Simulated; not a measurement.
**MoSe2: a single-point run**

The task is a single-point run on MoSe2. The structure is shown as the input types it. The cell is built on a prototype (3R-MoS2 type) and needn't be the phase found in nature.

Computed with an electronic-structure code (density functional or hybrid calculation with the settings of its input, plane waves (as first typed), unless a step's input says otherwise).

1 further run of the same task is left out (for a known fault of the program).

### 1 Starting point

The structure is trigonal, space group R3m (No. 160). The conventional cell has a = 3.308 Å, b = 3.308 Å, c = 19.599 Å, α = 90.00°, β = 90.00°, γ = 120.00°. Mo (site symmetry 3m) is surrounded by 6 Se at 2.53 Å. Se (site symmetry 3m) is surrounded by 3 Mo at 2.53 Å.

Coordinates:

```xyz
3
Lattice="1.6542 0.9550 6.5331 -1.6542 0.9550 6.5331 0.0000 -1.9101 6.5331" Properties=species:S:1:pos:R:3 pbc="T T T"
Mo    0.0000    0.0000   -0.0004
Se    0.0000    0.0000    8.1892
Se    0.0000    0.0000    4.8775
```

### 2 Input and run

The input, input.yaml:

```yaml
crystal:
  lattice:
    - [1.6541560066, 0.9550274157, 6.5331238605]
    - [-1.6541560066, 0.9550274157, 6.5331238605]
    - [0.0, -1.9100548314, 6.5331238605]
  atoms:
    - { symbol: Mo, position: [-2.18107e-05, -2.18107e-05, -2.18107e-05] }
    - { symbol: Se, position: [0.4178292491, 0.4178292491, 0.4178292491] }
    - { symbol: Se, position: [0.2488592284, 0.2488592284, 0.2488592284] }
kpoints:
  mp_grid: { grid: [6, 6, 6] }
hamiltonian:
  xc: pbe
scf:
  occupations: { method: fixed }
  n_extra_bands: 4
  max_iter: 79
output:
  forces: true
  stress: true
  eigenvalues: true
basis:
  ecutwfc: 120
```

Launch:

```bash
$ dft run input.yaml --threads 4 --pin off --max-ram 3686MiB --backend cpu --events-out ev --progress --plain --runs-dir out
```

What happens when this is run?

The run converged and reported no error, with warnings (cutoff below recommended). It gives a pressure of -25 GPa, which is large.

The suspect setting: basis.ecutwfc is 120. With so few plane waves the basis is incomplete by a wide margin. The potentials' recommended cutoff is 420 eV.

Run again and compare: delete basis.ecutwfc (the default then holds).

Cost: of two timed runs behind this (inputs of 3 atoms), the shorter needed 1.1 s of wall time and the longer 2.5 s, on 4 threads of Arm Neoverse N1. For example: PBE single point, 2.5 s. The hosts were shared, so the times are rough. The program was a development build.
